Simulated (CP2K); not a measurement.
## NbW under changes of volume

One of the cells (19.235 Å³/atom); the others are scaled copies at fixed shape and fractional positions:

```xyz
2
Lattice="3.7892 0.0000 0.0000 1.8946 3.2815 0.0000 1.8946 1.0938 3.0938" Properties=species:S:1:pos:R:3 pbc="T T T"
Nb    0.0000    0.0000    0.0000
W     3.7892    2.1877    1.5469
```

The cell was built by a generator and needn't be a form met in nature.

- Program: CP2K 2026.2
- Functional: LDA
- Potentials or basis: GTH_POTENTIALS Nb GTH-PADE-q13, W GTH-PADE-q14; TZVP-MOLOPT-PBE-GTH basis
- Density cutoff: 6123 eV
- k mesh: 9 × 9 × 9
- Occupations: fermi-dirac, width 0.01 eV
- Spin: no spin polarisation

```csv
volume (Å³/atom),energy over the lowest point (meV/atom),pressure (GPa)
18.081,0.00,-11.7
18.465,31.03,-14.1
18.850,67.93,-16.5
19.235,110.40,-18.7
19.619,?,?
20.004,209.79,-22.7
20.389,266.59,-24.6
```

Question: What does the run at 19.619 Å³/atom give?

Answer: Energy over the lowest point 157.76 meV/atom; pressure -20.8 GPa.

Worked out: A Birch-Murnaghan fit of order 3 (a polynomial in V^(-2/3)) to the other rows has no minimum within the range. It gives 157.63 meV/atom at 19.619 Å³/atom, against the run's 157.76, and -dE/dV = -20.8 GPa, against -20.8.

Energies are extrapolated to zero smearing.

Caveats: the basis of atomic orbitals isn't converged, which shifts pressures, moduli and gaps.

Time and hardware: 7 timed runs behind this (LDA single point; inputs of 2 atoms) took 2.3 to 3.9 min of wall time each (median 3.5 min), on one thread of Arm Neoverse N1. Launch command: `OMP_NUM_THREADS=1 cp2k.psmp -i nbw_eos.inp -o nbw_eos.out`. The hosts were shared with other jobs, which can slow a run.
